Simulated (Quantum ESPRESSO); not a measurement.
# AlN (F-43m): phonons by linear response, part 3 of 5

How does AlN (F-43m) vibrate, and is this structure a minimum?

Quantum ESPRESSO 7.5; DFT PBE, scalar-relativistic, plane waves, PseudoDojo norm-conserving pseudopotentials.

So far, highest frequency (cm⁻¹): step 7 (interpolated phonon bands) 873.

### Step 9. Zone-centre analysis

A rigid shift of the crystal must cost nothing, but grids and finite bases break this; the acoustic sum rule is imposed before the matrix is diagonalised again. With Born charges the intensities follow, and the static dielectric tensor.

The input, dynmat.in:

```
&input
   fildyn = 'x.dyn1'
   asr = 'simple'
   fileig = 'dynmat.eig'
   lperm = .true.
/
```

Run with:

```console
dynmat.x -in dynmat.in > dynmat.out
```

Numbers of over 12 decimals in the logs are rounded to 6 here.

Log:

```text
[banner, memory and clock lines left out]
Program DYNMAT v.7.5

     Reading Dynamical Matrix from file x.dyn1
     ...Force constants read
     ...epsilon and Z* read
     A direction for q was not specified:TO-LO splitting will be absent

     Polarizability (A^3 units)
     multiply by 0.455800 for Clausius-Mossotti correction
         6.071478   -0.000000   -0.000000
        -0.000000    6.071478   -0.000000
        -0.000000    0.000000    6.071478

     IR activities are in (D/A)^2/amu units

# mode   [cm-1]    [THz]      IR
    1      0.00    0.0000    0.0000
    2      0.00    0.0000    0.0000
    3      0.00    0.0000    0.0000
    4    642.57   19.2637   15.9706
    5    642.57   19.2637   15.9706
    6    642.57   19.2637   15.9706

Electronic dielectric permittivity tensor (relative, adimensional)
         4.581830   -0.000000   -0.000000
        -0.000000    4.581830   -0.000000
        -0.000000    0.000000    4.581830

 ... with zone-center polar mode contributions
         8.454766    0.000000    0.000000
         0.000000    8.454766    0.000000
         0.000000    0.000000    8.454766
```

Elapsed: 0.47 s, on 1 thread of Arm Neoverse V1, shared host.

This step gave:

- mean static dielectric constant: 8.455

Unit eigenvectors of the mass-weighted matrix after the sum rule; no LO-TO term. Modes at Γ, with each element's share of the kinetic energy:

| mode | frequency (cm⁻¹) | symmetry | Al % | N % |
| --- | --- | --- | --- | --- |
| 1 | 0.0 | acoustic | 66 | 34 |
| 2 | 0.0 | acoustic | 66 | 34 |
| 3 | 0.0 | acoustic | 66 | 34 |
| 4 | 642.6 | T2 | 34 | 66 |
| 5 | 642.6 | T2 | 34 | 66 |
| 6 | 642.6 | T2 | 34 | 66 |

Displacements in mode 5 (642.6 cm⁻¹), the largest set to 1:
```
Al1  0.00  0.00 -0.52
N2   0.00  0.00  1.00
```

Degenerate modes summed, no LO-TO term. Lines of the infrared spectrum (strongest = 100):

| position (cm⁻¹) | lines merged | label | IR intensity, relative |
| --- | --- | --- | --- |
| 643 | 3 | T2 | 100 |

Static dielectric tensor (ions relaxed, fixed cell):

```
8.45 0.00 0.00
0.00 8.45 0.00
0.00 0.00 8.45
```

The rule moves no optical mode by more than 0.1 cm⁻¹.

### Step 10. Check by a frozen phonon

The atoms are moved along one mode, by 0.015 Å at most in any Cartesian component, and the restoring forces give its frequency without the response code: a check of the response kernel of this functional.

The input, frozen.in:

```
&control
   calculation = 'scf'
   prefix = 'x'
   outdir = './tmp'
   pseudo_dir = './pseudo'
   tprnfor = .true.
/
&system
   ibrav = 2
   celldm(1) = 8.31544116
   nat = 2
   ntyp = 2
   ecutwfc = 92.0
   occupations = 'fixed'
   nbnd = 6
/
&electrons
   conv_thr = 1.0d-11
   mixing_beta = 0.7
   electron_maxstep = 100
/
ATOMIC_SPECIES
 Al     26.9815  Al.upf
 N      14.0070  N.upf
ATOMIC_POSITIONS crystal
 Al     0.001769790  -0.001769790  -0.001769790
 N      0.746591174   0.753408826   0.753408826
K_POINTS automatic
 12 12 12 0 0 0
```

Run with:

```console
OMP_NUM_THREADS=1 mpirun -n 4 pw.x -nk 4 -in frozen.in > frozen.out
```

Log:

```text
[banner, memory and clock lines left out]
Program PWSCF v.7.5

     G-vector sticks info

     bravais-lattice index     =            2
     lattice parameter (alat)  =       8.3154  a.u.
     unit-cell volume          =     143.7460 (a.u.)^3
     number of atoms/cell      =            2
     number of atomic types    =            2
     number of electrons       =         8.00
     number of Kohn-Sham states=            6
     kinetic-energy cutoff     =      92.0000  Ry
     charge density cutoff     =     368.0000  Ry
     scf convergence threshold =      1.0E-11
     mixing beta               =       0.7000
     number of iterations used =            8  plain     mixing
     Exchange-correlation= PBE
                           (   1   4   3   4   0   0   0)

     celldm(1)=   8.315441  celldm(2)=   0.000000  celldm(3)=   0.000000
     celldm(4)=   0.000000  celldm(5)=   0.000000  celldm(6)=   0.000000

     crystal axes: (cart. coord. in units of alat)
               a(1) = (  -0.500000   0.000000   0.500000 )
               a(2) = (   0.000000   0.500000   0.500000 )
               a(3) = (  -0.500000   0.500000   0.000000 )

     reciprocal axes: (cart. coord. in units 2 pi/alat)
               b(1) = ( -1.000000 -1.000000  1.000000 )
               b(2) = (  1.000000  1.000000  1.000000 )
               b(3) = ( -1.000000  1.000000 -1.000000 )

     PseudoPot. # 1 for Al read from file:
     ./pseudo/Al.upf
     Pseudo is Norm-conserving + core correction, Zval =  3.0
     Using radial grid of 1876 points,  6 beta functions with:
                l(1) =   0
                l(2) =   0
                l(3) =   1
                l(4) =   1
                l(5) =   2
                l(6) =   2

     PseudoPot. # 2 for N  read from file:
     ./pseudo/N.upf
     Pseudo is Norm-conserving + core correction, Zval =  5.0
     Using radial grid of 1058 points,  4 beta functions with:
                l(1) =   0
                l(2) =   0
                l(3) =   1
                l(4) =   1

     atomic species   valence    mass     pseudopotential
     Al                3.00    26.98150     Al( 1.00)
     N                 5.00    14.00700     N ( 1.00)

      4 Sym. Ops. (no inversion) found

   Cartesian axes

     site n.     atom                  positions (alat units)
         1        Al     tau(   1) = (   0.0000000  -0.0017698   0.0000000  )
         2        N      tau(   2) = (  -0.7500000   0.7534088   0.7500000  )

     number of k points=   280

     Number of k-points >= 100: set verbosity='high' to print them.

     Dense  grid:    17153 G-vectors     FFT dimensions: (  36,  36,  36)

     Initial potential from superposition of free atoms

     starting charge       7.9975, renormalised to       8.0000
     Starting wfcs are    8 randomized atomic wfcs

     per-process dynamical memory:    28.4 Mb

     Self-consistent Calculation

     iteration #  1     ecut=    92.00 Ry     beta= 0.70
     Davidson diagonalization with overlap
     ethr =  1.00E-02,  avg # of iterations =  3.5

     total energy              =     -25.33122588 Ry
     estimated scf accuracy    <       0.60012803 Ry

     iteration #  2     ecut=    92.00 Ry     beta= 0.70
     Davidson diagonalization with overlap
     ethr =  7.50E-03,  avg # of iterations =  2.0

     total energy              =     -25.51473864 Ry
     estimated scf accuracy    <       0.41823314 Ry

     iteration #  3     ecut=    92.00 Ry     beta= 0.70
     Davidson diagonalization with overlap
     ethr =  5.23E-03,  avg # of iterations =  2.0

     total energy              =     -25.58091196 Ry
     estimated scf accuracy    <       0.00525330 Ry

     iteration #  4     ecut=    92.00 Ry     beta= 0.70
     Davidson diagonalization with overlap
     ethr =  6.57E-05,  avg # of iterations =  5.3

     total energy              =     -25.58470473 Ry
     estimated scf accuracy    <       0.01051997 Ry

     iteration #  5     ecut=    92.00 Ry     beta= 0.70
     Davidson diagonalization with overlap
     ethr =  6.57E-05,  avg # of iterations =  2.1

     total energy              =     -25.58515527 Ry
     estimated scf accuracy    <       0.00101279 Ry

     iteration #  6     ecut=    92.00 Ry     beta= 0.70
     Davidson diagonalization with overlap
     ethr =  1.27E-05,  avg # of iterations =  3.1

     total energy              =     -25.58547028 Ry
     estimated scf accuracy    <       0.00000709 Ry

     iteration #  7     ecut=    92.00 Ry     beta= 0.70
     Davidson diagonalization with overlap
     ethr =  8.86E-08,  avg # of iterations =  5.1

     total energy              =     -25.58546321 Ry
     estimated scf accuracy    <       0.00008377 Ry

     iteration #  8     ecut=    92.00 Ry     beta= 0.70
     Davidson diagonalization with overlap
     ethr =  8.86E-08,  avg # of iterations =  2.2

     total energy              =     -25.58546002 Ry
     estimated scf accuracy    <       0.00001634 Ry

     iteration #  9     ecut=    92.00 Ry     beta= 0.70
     Davidson diagonalization with overlap
     ethr =  8.86E-08,  avg # of iterations =  2.2

     total energy              =     -25.58546399 Ry
     estimated scf accuracy    <       0.00000008 Ry

     iteration # 10     ecut=    92.00 Ry     beta= 0.70
     Davidson diagonalization with overlap
     ethr =  1.06E-09,  avg # of iterations =  3.1

     total energy              =     -25.58546407 Ry
     estimated scf accuracy    <          1.0E-09 Ry

     iteration # 11     ecut=    92.00 Ry     beta= 0.70
     Davidson diagonalization with overlap
     ethr =  1.26E-11,  avg # of iterations =  5.0

     total energy              =     -25.58546405 Ry
     estimated scf accuracy    <       0.00000008 Ry

     iteration # 12     ecut=    92.00 Ry     beta= 0.70
     Davidson diagonalization with overlap
     ethr =  1.26E-11,  avg # of iterations =  4.6

     total energy              =     -25.58546406 Ry
     estimated scf accuracy    <          5.9E-11 Ry

     iteration # 13     ecut=    92.00 Ry     beta= 0.70
     Davidson diagonalization with overlap
     ethr =  7.43E-13,  avg # of iterations =  3.1

     total energy              =     -25.58546406 Ry
     estimated scf accuracy    <          7.1E-11 Ry

     iteration # 14     ecut=    92.00 Ry     beta= 0.70
     Davidson diagonalization with overlap
     ethr =  7.43E-13,  avg # of iterations =  2.0

     End of self-consistent calculation

     Number of k-points >= 100: set verbosity='high' to print the bands.

     highest occupied, lowest unoccupied level (ev):     6.7874   10.0408

!    total energy              =     -25.58546406 Ry
     estimated scf accuracy    <          1.9E-14 Ry

     The total energy is the sum of the following terms:
     one-electron contribution =      -1.16249832 Ry
     hartree contribution      =       5.68518147 Ry
     xc contribution           =      -8.46928907 Ry
     ewald contribution        =     -21.63885814 Ry

     convergence has been achieved in  14 iterations

     Forces acting on atoms (cartesian axes, Ry/au):

     atom    1 type  1   force =     0.00000000    0.01240189    0.00000000
     atom    2 type  2   force =     0.00000000   -0.01240189    0.00000000

     Total force =     0.017539     Total SCF correction =     0.000000

     XML data file, charge density, pseudopotentials, collected wavefunctions
```

It took 24 s on 4 MPI ranks; 95 s of CPU time.

This step gave:

* gap on the k-mesh: 3.253 eV
* frequency from the forces: 642.4 cm⁻¹
* frequency from linear response: 642.6 cm⁻¹

The forces give 642.4 cm⁻¹ against 642.6 cm⁻¹ from linear response after the sum rule.

### Step 11. Sum rules set otherwise: a sum rule for molecules or wires on a crystal

This rule also removes rotations, which suits wires and not a crystal; it is tried to see the harm.

The input, dynmat.in:

```
&input
   fildyn = 'x.dyn1'
   asr = 'one-dim'
   fileig = 'dynmat.eig'
   lperm = .true.
/
```

Run with:

```console
dynmat.x -in dynmat.in > dynmat.out
```

Log:

```text
[banner, memory and clock lines left out]
Program DYNMAT v.7.5

     Reading Dynamical Matrix from file x.dyn1
     ...Force constants read
     ...epsilon and Z* read
asr rotation axis in 1D system=    3
     Acoustic Sum Rule: || Z*(ASR) - Z*(orig)|| =    3.572864E+00
     Acoustic Sum Rule: ||dyn(ASR) - dyn(orig)||=    5.762796E-01
     A direction for q was not specified:TO-LO splitting will be absent

     Polarizability (A^3 units)
     multiply by 0.455800 for Clausius-Mossotti correction
         6.071478   -0.000000   -0.000000
        -0.000000    6.071478   -0.000000
        -0.000000    0.000000    6.071478

     IR activities are in (D/A)^2/amu units

# mode   [cm-1]    [THz]      IR
    1     -0.00   -0.0000    0.0000
    2      0.00    0.0000    0.0000
    3      0.00    0.0000    0.0000
    4      0.00    0.0000    0.0000
    5    642.56   19.2636   15.9706
    6    642.56   19.2636   15.9706

Electronic dielectric permittivity tensor (relative, adimensional)
         4.581830   -0.000000   -0.000000
        -0.000000    4.581830   -0.000000
        -0.000000    0.000000    4.581830

 ... with zone-center polar mode contributions
         6.518314   -1.936483    0.000000
        -1.936483    6.518314    0.000000
         0.000000    0.000000    8.454797
```

It took 0.47 s on 1 thread.

The run ended normally, but on settings that are not sound.

The fault: a sum rule for molecules or wires on a crystal; 1 optical mode is projected out to zero frequency, as if it were a rotation, and the static dielectric tensor is spoilt.

For a crystal the rule has to be 'simple' or 'crystal'.

Zone-centre frequencies as printed; negative means imaginary. Modes:

| mode | frequency (cm⁻¹) |
| --- | --- |
| 1 | 0 |
| 2 | 0 |
| 3 | 0 |
| 4 | 0 |
| 5 | 642.6 |
| 6 | 642.6 |

### Step 12. Modes along a direction of q (1 0 0)

A longitudinal polar mode sets up a macroscopic field that stiffens it; the term hangs on the direction from which q goes to zero.

The input, dynmat.in:

```
&input
   fildyn = 'x.dyn1'
   asr = 'simple'
   fileig = 'dynmat.eig'
   q(1) = 1.0
   q(2) = 0.0
   q(3) = 0.0
/
```

Run with:

```console
dynmat.x -in dynmat.in > dynmat.out
```

Log:

```text
[banner, memory and clock lines left out]
Program DYNMAT v.7.5

     Reading Dynamical Matrix from file x.dyn1
     ...Force constants read
     ...epsilon and Z* read

     Polarizability (A^3 units)
     multiply by 0.455800 for Clausius-Mossotti correction
         6.071478   -0.000000   -0.000000
        -0.000000    6.071478   -0.000000
        -0.000000    0.000000    6.071478

     IR activities are in (D/A)^2/amu units

# mode   [cm-1]    [THz]      IR
    1     -0.00   -0.0000    0.0000
    2      0.00    0.0000    0.0000
    3      0.00    0.0000    0.0000
    4    642.57   19.2637   15.9706
    5    642.57   19.2637   15.9706
    6    872.87   26.1680   15.9706
```

Elapsed: 0.47 s, on 1 thread.

Read from the output:

```yaml
highest_mode_moved_by_the_lo_to_term: 872.9 cm⁻¹
```

Zone-centre frequencies as printed; negative means imaginary. Modes:

| mode | frequency (cm⁻¹) |
| --- | --- |
| 1 | 0 |
| 2 | 0 |
| 3 | 0 |
| 4 | 642.6 |
| 5 | 642.6 |
| 6 | 872.9 |

The field moves one mode, from 643 to 873 cm⁻¹; the others stay.

### Step 13. The dispersion under another sum rule (asr simple)

The sum rule corrects the force constants themselves, so it can shift branches at any wavevector, low ones most.

The input, matdyn.in:

```
&input
   asr = 'simple'
   flfrc = 'x.fc'
   flfrq = 'x.freq'
   flvec = 'x.modes'
   q_in_band_form = .true.
   q_in_cryst_coord = .true.
/
8
  0.0000000   0.0000000   0.0000000   8  ! GAMMA
  0.0000000   0.5000000   0.5000000   8  ! X
 -0.0000000   0.6250000   0.3750000   1  ! U
 -0.3750000   0.3750000  -0.0000000   8  ! K
  0.0000000   0.0000000   0.0000000   8  ! GAMMA
 -0.0000000   0.5000000  -0.0000000   8  ! L
 -0.2500000   0.5000000   0.2500000   8  ! W
  0.0000000   0.5000000   0.5000000   1  ! X
```

Run with:

```console
matdyn.x -in matdyn.in > matdyn.out
```

Log:

```text
[banner, memory and clock lines left out]
Program MATDYN v.7.5

 mass for atomic type   1 not given; uses mass from file x.fc
 mass for atomic type   2 not given; uses mass from file x.fc
```

The job ended after 0.48 s (1 thread).

At the labelled points the branches move by no more than 0.2 cm⁻¹.

### Step 14. A changed mass

Force constants don't depend on the masses, so an isotope effect costs no new response.

The input, matdyn.in:

```
&input
   asr = 'crystal'
   flfrc = 'x.fc'
   flfrq = 'x.freq'
   flvec = 'x.modes'
   q_in_band_form = .true.
   q_in_cryst_coord = .true.
   amass(1) = 26.982
   amass(2) = 28.014
/
8
  0.0000000   0.0000000   0.0000000   8  ! GAMMA
  0.0000000   0.5000000   0.5000000   8  ! X
 -0.0000000   0.6250000   0.3750000   1  ! U
 -0.3750000   0.3750000  -0.0000000   8  ! K
  0.0000000   0.0000000   0.0000000   8  ! GAMMA
 -0.0000000   0.5000000  -0.0000000   8  ! L
 -0.2500000   0.5000000   0.2500000   8  ! W
  0.0000000   0.5000000   0.5000000   1  ! X
```

Run with:

```console
matdyn.x -in matdyn.in > matdyn.out
```

Log:

```text
[banner, memory and clock lines left out]
Program MATDYN v.7.5

 Norm of the difference between old and new effective charges:    4.921e-17

 Norm of the difference between old and new force-constants:   1.65631e-06
```

Elapsed: 0.49 s, on 1 thread.

Matdyn.x, sum rule crystal. The phonon branches at the labelled points (cm⁻¹):

| point | branch 1 | branch 2 | branch 3 | branch 4 | branch 5 | branch 6 |
| --- | --- | --- | --- | --- | --- | --- |
| Γ | 0 | 0 | 0 | 526 | 526 | 715 |
| halfway | 215 | 215 | 295 | 520 | 520 | 673 |
| X | 300 | 300 | 494 | 510 | 510 | 574 |
| halfway | 294 | 328 | 480 | 510 | 518 | 562 |
| U | 277 | 379 | 460 | 508 | 509 | 551 |
| jump to K | 277 | 379 | 460 | 508 | 509 | 551 |
| halfway | 160 | 251 | 323 | 517 | 531 | 645 |
| Γ | 0 | 0 | 0 | 526 | 526 | 715 |
| halfway | 142 | 142 | 310 | 520 | 520 | 670 |
| L | 197 | 197 | 504 | 514 | 514 | 565 |
| halfway | 252 | 308 | 474 | 512 | 528 | 546 |
| W | 341 | 362 | 453 | 497 | 523 | 534 |
| halfway | 318 | 327 | 472 | 507 | 526 | 549 |
| X | 300 | 300 | 494 | 510 | 510 | 574 |

The phonon branches as a text plot (rows in cm⁻¹):

```
    700 |*****                     *********
    670 |     **                 **         *
    640 |       **              *            **
    611 |         *           **               *
    581 |          ****     **                  *              **
    551 |              *****                     *********   **
    521 |********************************************************
    491 |            ***                        ******  ***** ***
    462 |          **   ***                           ********
    432 |         *        *                   *
    402 |                   **
    372 |       **       ***  **             **         ****
    343 |              **   **                         * ****
    313 |            **       ***           *         * *    ****
    283 |     **  ***  ****                          * *
    253 |       **         *    ***        *          *
    223 |    ***            **                      **
    194 |                     ** ****          *****
    164 |  ***                  *        **  **
    134 |                          **       *
    104 |  **                    **  *     *
     74 | *                        ***  ***
     45 | *                          *  *
     15 |*                            **
         Γ           X  U|K            Γ         L        W     X
```

The top of the path falls from 873 to 715 cm⁻¹, a ratio of 0.82; a mode of that atom alone would give 0.71.

### Step 15. Self-consistent run for the response, volume × 0.97

Bonds stiffen under compression, so frequencies follow the volume; the atoms are not relaxed anew.

The input, scf.in:

```
&control
   calculation = 'scf'
   prefix = 'x'
   outdir = './tmp'
   pseudo_dir = './pseudo'
   tprnfor = .true.
   tstress = .true.
/
&system
   ibrav = 2
   celldm(1) = 8.23144106
   nat = 2
   ntyp = 2
   ecutwfc = 92.0
   occupations = 'fixed'
   nbnd = 6
/
&electrons
   conv_thr = 1.0d-12
   mixing_beta = 0.7
   electron_maxstep = 100
/
ATOMIC_SPECIES
 Al     26.9815  Al.upf
 N      14.0070  N.upf
ATOMIC_POSITIONS crystal
 Al     0.000000000   0.000000000   0.000000000
 N      0.750000000   0.750000000   0.750000000
K_POINTS automatic
 12 12 12 0 0 0
```

Run with:

```console
OMP_NUM_THREADS=1 mpirun -n 4 pw.x -nk 4 -in scf.in > scf.out
```

Log:

```text
[banners, grids, parts of the stress and lines that vanish by symmetry left out]
[banner, memory and clock lines left out]
Program PWSCF v.7.5

[...]
kinetic-energy cutoff     =      92.0000  Ry
     charge density cutoff     =     368.0000  Ry
     scf convergence threshold =      1.0E-12
[...]
Exchange-correlation= PBE
                           (   1   4   3   4   0   0   0)
[...]
24 Sym. Ops. (no inversion) found
[...]
number of k points=    72
[...]
c_bands:  1 eigenvalues not converged
     c_bands:  1 eigenvalues not converged
[...]
End of self-consistent calculation
[...]
highest occupied, lowest unoccupied level (ev):     7.0435   10.3724
!    total energy              =     -25.58483120 Ry
[...]
convergence has been achieved in  18 iterations
[...]
atom    1 type  1   force =     0.00000000    0.00000000   -0.00000000
     atom    2 type  2   force =     0.00000000    0.00000000    0.00000000
     Total force =     0.000000     Total SCF correction =     0.000000
[...]
total   stress  (Ry/bohr**3)                   (kbar)     P=       62.60
[...]
XML data file, charge density, pseudopotentials, collected wavefunctions
```

Elapsed: 7.9 s, on 4 MPI ranks; 31 s of CPU time.

This step gave:

| Property | Result |
| --- | --- |
| volume per atom | 10.33 Å³ |
| pressure | 6.260 GPa |
| gap on the k-mesh | 3.329 eV |

(Continued in part 4 of 5.)

[Host names and launcher messages were left out of these logs when they were recorded.]

[Logs are printed without paths, hosts, clocks, repeated set-up lines and the standing remarks that a program may print on its own settings, such as how far it seeks lower states.]

[Hosts, paths, dates, database ids (printed as entryN), source tags and the programs' standing remarks are cut or masked in the printed files.]
